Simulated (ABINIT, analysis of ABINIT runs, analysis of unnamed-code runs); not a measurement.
# Reproducing a measured local vibrational mode: Al-H pair in Si (ABINIT)

Subject: Al-H pair in Si. Wanted: its local vibrational mode, in one set-up (PBE, JTH 2.0 PBE, cutoffs x 1.3, 64-site cell, PBE lattice, k: the zone centre alone). The model is a cell of 64 host atoms with Al put on another atom's site and H put in between. The frequencies come from force constants among the defect atom and its neighbours, with the masses of the isotopes named. This set-up takes another basis size than the usual one.

Measured beforehand: Si-H stretch, 1H: 2201 cm⁻¹, by IR absorption (quoted in “Local vibrational modes of impurities in silicon”, 2008, M.D. McCluskey, quoting earlier work (1987)). The runs below try to reproduce this.

Calculated with ABINIT 10.8.3; ABINIT plane-wave DFT, PBE, JTH 2.0 PBE potentials; relaxation of all atoms of a defect supercell.

## Step 1: The starting structure

The cell holds 65 atoms: 63 Si, 1 Al and 1 H. Cell: a = 10.936 Å, b = 10.936 Å, c = 10.936 Å, α = 90.0°, β = 90.0°, γ = 90.0°. It derives from Si (space group Fd-3m). Nearest the centre at fractional (0.346, 0.346, 0.346): H65 at 0.55 Å, Al8 at 1.02 Å, Si4 at 2.07 Å, Si27 at 2.61 Å, Si49 at 2.61 Å, Si42 at 2.62 Å, Si5 at 3.42 Å, Si6 at 3.42 Å.

The host's primitive cell comes from a first run (ABINIT plane-wave DFT, PBE, JTH 2.0 PBE potentials; relaxation of cell and atoms of a defect-free cell): vectors of 3.867, 3.867 and 3.867 Å. That is 20.44 Å³ an atom, 2.1 % over the diffraction cell's volume. The supercell is built on it.

## Step 2: Relaxation, charge 0

Every later number rests on the structure around the defect, so the atoms are relaxed at the host's lattice first.

File run.abi:

```
# Al-H pair in Si
acell 3*1.0 Angstrom
rprim
    10.936150631    0.000000000    0.000000000
     0.000000000   10.936150631    0.000000000
     0.000000000    0.000000000   10.936150631
natom 65
ntypat 3
znucl 14 13 1
typat 1 1 1 1 1 1 1 2 1 1 1 1 1 1 1 1 1 1 1 1 1 1 1 1 1 1 1 1 1 1 1 1 1 1 1 1 1 1 1 1 1 1 1 1 1 1 1 1 1 1 1 1 1 1 1 1 1 1 1 1 1 1 1 1 3
xred
    -0.001243346    0.000965403    0.249069093
    -0.000252604    0.251546142   -0.000943470
     0.248616736   -0.001025092    0.000616658
     0.236933688    0.237110230    0.235006627
     0.126802559    0.124852683    0.375271254
     0.126368631    0.373788766    0.124934732
     0.374368449    0.125650124    0.123411610
     0.399322758    0.400494680    0.398780873
    -0.000815815   -0.000544843    0.748456597
    -0.000021062    0.251717073    0.499370941
     0.248907548   -0.001109881    0.500958755
     0.248215330    0.249670075    0.750224943
     0.124867924    0.123948760    0.873509380
     0.125308763    0.376563331    0.625897307
     0.373893565    0.123779075    0.624206500
     0.374471994    0.373522775    0.874060046
    -0.001752268    0.499488236    0.250110248
    -0.000534164    0.750451931    0.001689653
     0.249086213    0.501345295   -0.000836465
     0.249991088    0.750835376    0.251626827
     0.123932859    0.624309099    0.376314673
     0.126014917    0.874008725    0.123845957
     0.374837684    0.623241599    0.125475580
     0.375726799    0.873420010    0.374434408
     0.001370069    0.499756481    0.751186637
     0.001630931    0.749571183    0.500707587
     0.249557892    0.501074034    0.498587381
     0.250341777    0.748209177    0.749856328
     0.124302492    0.626366274    0.875995629
     0.123645018    0.874901189    0.626224239
     0.375206708    0.623540569    0.623917488
     0.376624856    0.875031041    0.875838677
     0.500225245   -0.001786530    0.249680511
     0.499227552    0.248489222   -0.000682182
     0.748678771   -0.000070322    0.001262501
     0.750251634    0.251620623    0.249190827
     0.623205203    0.124789218    0.374719333
     0.624648937    0.375255301    0.123223465
     0.874449442    0.126743945    0.124993778
     0.875022881    0.376438419    0.373870874
     0.501514283    0.000997859    0.749763943
     0.501125243    0.248694000    0.499389518
     0.750831870    0.001628318    0.499967262
     0.750915353    0.249840290    0.748424843
     0.625508510    0.124774874    0.876742193
     0.625298169    0.375308823    0.626777701
     0.874889250    0.124937581    0.623175627
     0.875069717    0.373516621    0.876067345
     0.499931815    0.499043677    0.248442664
     0.500352514    0.751526747   -0.000943015
     0.749500730    0.498706108    0.001192087
     0.750470058    0.750570619    0.248327296
     0.625660579    0.623376456    0.375521764
     0.625369400    0.873245974    0.124637461
     0.874585159    0.626712713    0.125488895
     0.873583294    0.876149828    0.375123849
     0.498913132    0.501166514    0.750895801
     0.500274837    0.748903435    0.501437536
     0.751720265    0.499893238    0.500611382
     0.749230876    0.748627305    0.749067983
     0.625138842    0.624677411    0.873205241
     0.624577007    0.875238137    0.623236802
     0.874062842    0.624356500    0.626432529
     0.874841530    0.876411519    0.873848045
     0.317350356    0.317793422    0.315609506
pseudos "Si.xml, Al.xml, H.xml"
ecut 29.9
pawecutdg 59.8
kptopt 0
nkpt 1
kpt 0 0 0
nsym 1
chkprim 0
maxnsym 12000
nband 136
occopt 3
tsmear 0.01 eV
nstep 100
diemac 4.0
tolrff 0.02
ionmov 22
ntime 70
tolmxf 1.9e-04
paral_kgb 1
npband 4
npfft 1
np_spkpt 1
bandpp 34
wfoptalg 114
iomode 3
prtwf 0
prteig 0
prtebands 0
prtden 0
```

Run with:

```console
$ OMP_NUM_THREADS=1 mpirun -n 4 abinit run.abi > run.log
```

Numbers of over 12 decimals in the logs are rounded to 6 here.

Log:

```text
Symmetries : space group P1 (#  1); Bravais aP (primitive triclinic)
================================================================================
 Values of the parameters that define the memory need of the present run
     intxc =       0    ionmov =      22      iscf =      17    lmnmax =       8
     lnmax =       4     mgfft =     108  mpssoang =       2    mqgrid =    7195
     natom =      65  nloc_mem =       2    nspden =       1   nspinor =       1
    nsppol =       1      nsym =       1    n1xccc =       1    ntypat =       3
    occopt =       3   xclevel =       2
-    mband =         136        mffmem =           1         mkmem =           1
       mpw =        8612          nfft =     1259712          nkpt =           1
Pmy_natom=        17
 PAW method is used; the additional fine FFT grid is defined by:
   mgfftf=       144    nfftf =   2985984
================================================================================
  Rough estimation (10% accuracy) of disk space for files :
_ WF disk file :     17.874 Mbytes ; DEN or POT disk file :     22.783 Mbytes.
================================================================================

--------------------------------------------------------------------------------
------------- Echo of variables that govern the present computation ------------
--------------------------------------------------------------------------------
-
- outvars: echo of selected default values
-   iomode0 =  0 , fftalg0 =312 , wfoptalg0 = 10
-
- outvars: echo of global parameters not present in the input file
-  max_nthreads =    1
-
 -outvars: echo values of preprocessed input variables --------
-          iomode           3
            acell      1.8897261259E+00  1.8897261259E+00  1.8897261259E+00 Bohr
              amu      2.80855000E+01  2.69815390E+01  1.00794000E+00
           bandpp          34
          chkprim           0
     densfor_pred           6
           diemac      4.00000000E+00
             ecut      2.99000000E+01 Hartree
-          fftalg         312
           ionmov          22
           istwfk        2
              ixc     -101130
           kptopt           0
          maxnsym    ***
            natom          65
            nband         136
            ngfft         108     108     108
          ngfftdg         144     144     144
             nkpt           1
-          npband           4
            nstep         100
             nsym           1
            ntime          70
           ntypat           3
              occ      2.000000  2.000000  2.000000  2.000000  2.000000  2.000000
                       2.000000  2.000000  2.000000  2.000000  2.000000  2.000000
                       2.000000  2.000000  2.000000  2.000000  2.000000  2.000000
                       2.000000  2.000000  2.000000  2.000000  2.000000  2.000000
                       2.000000  2.000000  2.000000  2.000000  2.000000  2.000000
                       2.000000  2.000000  2.000000  2.000000  2.000000  2.000000
                       2.000000  2.000000  2.000000  2.000000  2.000000  2.000000
                       2.000000  2.000000  2.000000  2.000000  2.000000  2.000000
                       2.000000  2.000000  2.000000  2.000000  2.000000  2.000000
                       2.000000  2.000000  2.000000  2.000000  2.000000  2.000000
                       2.000000  2.000000  2.000000  2.000000  2.000000  2.000000
                       2.000000  2.000000  2.000000  2.000000  2.000000  2.000000
                       2.000000  2.000000  2.000000  2.000000  2.000000  2.000000
                       2.000000  2.000000  2.000000  2.000000  2.000000  2.000000
                       2.000000  2.000000  2.000000  2.000000  2.000000  2.000000
                       2.000000  2.000000  2.000000  2.000000  2.000000  2.000000
                       2.000000  2.000000  2.000000  2.000000  2.000000  2.000000
[...]
0.000000  0.000000  0.000000  0.000000
           occopt           3
        optforces           1
        paral_kgb           1
        pawecutdg      5.98000000E+01 Hartree
           prtden           0
        prtebands           0
           prteig           0
            prtwf           0
            rprim      1.0936150631E+01  0.0000000000E+00  0.0000000000E+00
                       0.0000000000E+00  1.0936150631E+01  0.0000000000E+00
                       0.0000000000E+00  0.0000000000E+00  1.0936150631E+01
          spgroup           1
           tolmxf      1.90000000E-04
           tolrff      2.00000000E-02
           tsmear      3.67493222E-04 Hartree
            typat      1  1  1  1  1  1  1  2  1  1  1  1  1  1  1  1  1  1  1  1
                       1  1  1  1  1  1  1  1  1  1  1  1  1  1  1  1  1  1  1  1
                       1  1  1  1  1  1  1  1  1  1  1  1  1  1  1  1  1  1  1  1
                       1  1  1  1  3
           useylm           1
         wfoptalg         114
           xangst     -1.3597419142E-02  1.0557792628E-02  2.7238571186E+00
                      -2.7625153940E-03  2.7509464996E+00 -1.0317930036E-02
                       2.7189100743E+00 -1.1210560523E-02  6.7438647758E-03
                       2.5911425015E+00  2.5930731914E+00  2.5700678722E+00
                       1.3867318856E+00  1.3654077480E+00  4.1040229612E+00
                       1.3819863836E+00  4.0878102492E+00  1.3663050482E+00
                       4.0941497498E+00  1.3741286829E+00  1.3496479566E+00
                       4.3670538319E+00  4.3798701474E+00  4.3611276959E+00
                      -8.9218757270E-03 -5.9584851182E-03  8.1852340856E+00
                      -2.3033720459E-04  2.7528158267E+00  5.4611958315E+00
                       2.7220904381E+00 -1.2137825798E-02  5.4785604046E+00
                       2.7145202378E+00  2.7304295483E+00  8.2045729838E+00
                       1.3655744258E+00  1.3555223099E+00  9.5528301573E+00
                       1.3703955076E+00  4.1181533099E+00  6.8449072289E+00
                       4.0889563468E+00  1.3536666092E+00  6.8264163088E+00
[...]
xcart     -2.5695398198E-02  1.9951336560E-02  5.1473439602E+00
[...]
xred     -1.2433460000E-03  9.6540300000E-04  2.4906909300E-01
[...]
znucl       14.00000   13.00000    1.00000

================================================================================

 chkinp: Checking input parameters for consistency.

================================================================================
[...]
cartesian coordinates (angstrom) at end:
[...]
cartesian forces (hartree/bohr) at end:
[...]
frms,max,avg= 4.4257017E-05 1.3516606E-04  -2.639E-07 -3.596E-07 -1.685E-07 h/b

 cartesian forces (eV/Angstrom) at end:
[...]
frms,max,avg= 2.2757873E-03 6.9505185E-03  -1.357E-05 -1.849E-05 -8.663E-06 e/A
 length scales=  1.889726125908  1.889726125908  1.889726125908 bohr
              =  1.000000000000  1.000000000000  1.000000000000 angstroms
 Fermi (or HOMO) energy (hartree) =   0.20314   Average Vxc (hartree)=  -0.34407
 Eigenvalues (hartree) for nkpt=   1  k points:
 kpt#   1, nband=136, wtk=  1.00000, kpt=  0.0000  0.0000  0.0000 (reduced coord)
[...]
occupation numbers for kpt#   1
[...]
2.00000    2.00000    2.00000    2.00000    2.00000    2.00000    2.00000    2.00000
   2.00000    2.00000    2.00000    2.00000    2.00000    2.00000    2.00000    2.00000
   2.00000    2.00000    2.00000    2.00000    2.00000    2.00000    2.00000    2.00000
   2.00000    2.00000    2.00000    2.00000    2.00000    2.00000    2.00000    2.00000
   2.00000    2.00000    2.00000    2.00000    2.00000    2.00000    2.00000    2.00000
   2.00000    2.00000    2.00000    2.00000    2.00000    2.00000    2.00000    2.00000
   2.00000    2.00000    2.00000    2.00000    2.00000    2.00000    2.00000    2.00000
   0.00000    0.00000    0.00000    0.00000    0.00000    0.00000    0.00000    0.00000

iteration_state     : {dtset: 1, itime: 12, icycle: 1, }
comment             : Components of total free energy in Hartree
kinetic             :  9.67227258953604E+01
hartree             :  1.86518268639068E+01
xc                  : -1.51809644151780E+02
Ewald energy        : -2.65129130392352E+02
psp_core            :  8.54965701483753E+00
local_psp           : -7.72694066363583E+01
PAW spherical_terms :  1.16722600505352E+02
internal            : -2.53561370901033E+02
'-kT*entropy'       :  2.01639066418455E-15
total_energy        : -2.53561370901033E+02
total_energy_eV     : -6.89975640064846E+03

iteration_state     : {dtset: 1, itime: 12, icycle: 1, }
comment             : '"Double-counting" decomposition of free energy'
band_energy         :  1.64620218654370E+00
Ewald energy        : -2.65129130392352E+02
psp_core            :  8.54965701483753E+00
xc_dc               : -6.17787231483149E+01
PAW spherical_terms :  6.31506191304315E+01
internal            : -2.53561375208854E+02
'-kT*entropy'       :  2.01639066418455E-15
total_energy_dc     : -2.53561375208854E+02
total_energy_dc_eV  : -6.89975651787024E+03

iteration_state     : {dtset: 1, itime: 12, icycle: 1, }
comment             : 'Components of total free energy, including PAW core contributions'
Total energy        : -1.85153755810890E+04
Total energy DC     : -1.85153755853968E+04
Total energy (eV)   : -5.03829036426418E+05
Total energy DC (eV): -5.03829036543639E+05

 rms coord change=  2.5593E-03   atom, delta coord (reduced):
[...]
59       -0.002229029231      0.000098575525     -0.000593651662
    60        0.000581232334      0.001291239816      0.000741691949
    61       -0.000421597414      0.000154120778      0.001428664880
    62        0.000203972475     -0.000436864771      0.001499187124
    63        0.000677376288      0.000491244222     -0.001617459212
    64        0.000034058992     -0.001493705915      0.001013470027
    65       -0.006108560274     -0.006840792267     -0.007715098288

 Cartesian components of stress tensor (hartree/bohr^3)
  sigma(1 1)= -5.80388051E-05  sigma(3 2)= -3.04601744E-06
  sigma(2 2)= -5.80634415E-05  sigma(3 1)= -3.11360210E-06
  sigma(3 3)= -5.82926138E-05  sigma(2 1)= -2.83097086E-06

-Cartesian components of stress tensor (GPa)         [Pressure=  1.7103E+00 GPa]
- sigma(1 1)= -1.70756060E+00  sigma(3 2)= -8.96169272E-02
- sigma(2 2)= -1.70828543E+00  sigma(3 1)= -9.16053363E-02
- sigma(3 3)= -1.71502791E+00  sigma(2 1)= -8.32900383E-02

== END DATASET(S) ==============================================================
================================================================================

 -outvars: echo values of variables after computation  --------
-          iomode           3
            acell      1.8897261259E+00  1.8897261259E+00  1.8897261259E+00 Bohr
              amu      2.80855000E+01  2.69815390E+01  1.00794000E+00
           bandpp          34
          chkprim           0
     densfor_pred           6
           diemac      4.00000000E+00
             ecut      2.99000000E+01 Hartree
           etotal     -2.5356137521E+02
            fcart     -3.1818526189E-05 -6.1890644844E-05 -3.1180203789E-05
[...]
-          fftalg         312
           ionmov          22
           istwfk        2
              ixc     -101130
           kptopt           0
          maxnsym    ***
            natom          65
            nband         136
            ngfft         108     108     108
          ngfftdg         144     144     144
             nkpt           1
-          npband           4
            nstep         100
             nsym           1
            ntime          70
           ntypat           3
              occ      2.000000  2.000000  2.000000  2.000000  2.000000  2.000000
[...]
2.000000  2.000000  2.000000  2.000000  2.000000  2.000000
                       2.000000  2.000000  2.000000  2.000000  2.000000  2.000000
                       2.000000  2.000000  2.000000  2.000000  2.000000  2.000000
                       2.000000  2.000000  2.000000  2.000000  2.000000  2.000000
                       2.000000  2.000000  2.000000  2.000000  2.000000  2.000000
                       2.000000  2.000000  2.000000  2.000000  2.000000  2.000000
                       2.000000  2.000000  2.000000  2.000000  2.000000  2.000000
                       2.000000  2.000000  0.000000  0.000000  0.000000  0.000000
                       0.000000  0.000000  0.000000  0.000000
           occopt           3
        optforces           1
        paral_kgb           1
        pawecutdg      5.98000000E+01 Hartree
           prtden           0
        prtebands           0
           prteig           0
            prtwf           0
            rprim      1.0936150631E+01  0.0000000000E+00  0.0000000000E+00
[...]
spgroup           1
           strten     -5.8038805138E-05 -5.8063441458E-05 -5.8292613832E-05
[...]
tolmxf      1.90000000E-04
           tolrff      2.00000000E-02
           tsmear      3.67493222E-04 Hartree
            typat      1  1  1  1  1  1  1  2  1  1  1  1  1  1  1  1  1  1  1  1
                       1  1  1  1  1  1  1  1  1  1  1  1  1  1  1  1  1  1  1  1
                       1  1  1  1  1  1  1  1  1  1  1  1  1  1  1  1  1  1  1  1
                       1  1  1  1  3
           useylm           1
         wfoptalg         114
           xangst     -2.0833959382E-02 -2.0673712594E-02  2.7268159408E+00
[...]
xcart     -3.9370477350E-02 -3.9067654809E-02  5.1529353238E+00
[...]
xred     -1.9050541717E-03 -1.8904012291E-03  2.4933964726E-01
[...]
4.9996530794E-01  7.4953549883E-01  4.9991833696E-01
                       7.4949123577E-01  4.9999181352E-01  5.0001773034E-01
                       7.4981210833E-01  7.4991854482E-01  7.4980967495E-01
                       6.2471724459E-01  6.2483153178E-01  8.7463390588E-01
                       6.2478097948E-01  8.7480127223E-01  6.2473598912E-01
                       8.7474021829E-01  6.2484774422E-01  6.2481506979E-01
                       8.7487558899E-01  8.7491781308E-01  8.7486151503E-01
                       3.1124179573E-01  3.1095262973E-01  3.0789440771E-01
            znucl       14.00000   13.00000    1.00000

================================================================================
[key lines of the parts left out:]
pressure_GPa:   1.7103E+00
```

Elapsed: 31 min, on 4 MPI ranks of Arm Neoverse V1, shared host; peak memory 4.8 GiB; 2 h of CPU time.

Step by step:

```tsv
step	energy less that of the first step (eV)
0	0.0000
1	-0.2106
2	-0.6724
3	-0.7201
4	-0.7341
5	-0.7394
6	-0.7409
7	-0.7425
8	-0.7428
9	-0.7432
10	-0.7434
11	-0.7436
```

The atoms that moved most (Å):

```tsv
atom	dx	dy	dz	length
Si27	-0.072	0.073	0.099	0.142
Si49	0.087	0.096	-0.056	0.141
Si42	0.071	-0.062	0.091	0.131
H65	-0.067	-0.075	-0.084	0.131
Si4	-0.064	-0.067	-0.046	0.103
Si6	-0.069	0.032	-0.053	0.093
Si5	-0.069	-0.048	0.019	0.087
Si7	0.026	-0.061	-0.038	0.076
```

The atoms nearest to the centre after the run:

```tsv
atom	distance (Å)
H65	0.677
Al8	1.034
Si4	2.174
Si42	2.745
Si27	2.745
Si49	2.747
Si5	3.501
Si6	3.506
Si7	3.507
```

Neighbours of the added atoms: H65: Si4 1.50, Al8 1.71, Si7 3.02 Å.

(Part 1 of 2 ends here.)

[Logs are printed without paths, hosts, clocks, repeated set-up lines and the standing remarks that a program may print on its own settings, such as how far it seeks lower states.]

[Hosts, paths, dates, database ids (printed as entryN), source tags and the programs' standing remarks are cut or masked in the printed files.]

[For some hosts the program warned that the k-mesh of the response run may be too coarse for force constants and the static dielectric constant; such warnings are not shown here.]
